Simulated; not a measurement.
The cell below belongs to a search over invented structures; it isn't taken from experiment.

Input and command of a plane-wave DFT calculation:

```yaml
crystal:
  lattice:
    - [3.29118124, 0.0, 0.0]
    - [0.0, 3.29118124, 0.0]
    - [0.0, 0.0, 7.8385849]
  atoms:
    - { symbol: Ge, position: [0.0, 0.0, 0.24106763] }
    - { symbol: Ge, position: [0.0, 0.0, 0.75893237] }
    - { symbol: Pt, position: [0.0, 0.0, 0.0] }
    - { symbol: Pt, position: [0.5, 0.5, 0.80466389] }
    - { symbol: Pt, position: [0.5, 0.5, 0.19533611] }
basis:
  ecutwfc: 420
kpoints:
  mp_grid: { grid: [5, 5, 2] }
hamiltonian:
  xc: pbe
scf:
  occupations: { method: gaussian, width: 0.2 }
  lower_state_search: "off"
output:
  forces: true
  stress: true
  eigenvalues: true
relax:
  adjacent_minimum: "off"
  f_tol: 0.08
  max_steps: 16
  cell: { stress_tol: 0.8 }
```

```bash
dft run input.yaml --threads 1 --pin off --max-ram 2560MiB --backend cpu --events-out ev --progress --plain --runs-dir out
```

Processor: Intel(R) Xeon(R) Processor @ 2.50GHz (Skylake/Cascade Lake), 1 thread, on a host shared with other jobs.

**Question.** How long does it run, and how much memory does it take?

**Answer.** About 110 s, peak memory 0.4 GiB. It solves 50 bands at 12 k points (after reduction by symmetry) with about 1699 plane waves (on the last cell), in 76 SCF iterations over 11 ionic steps.
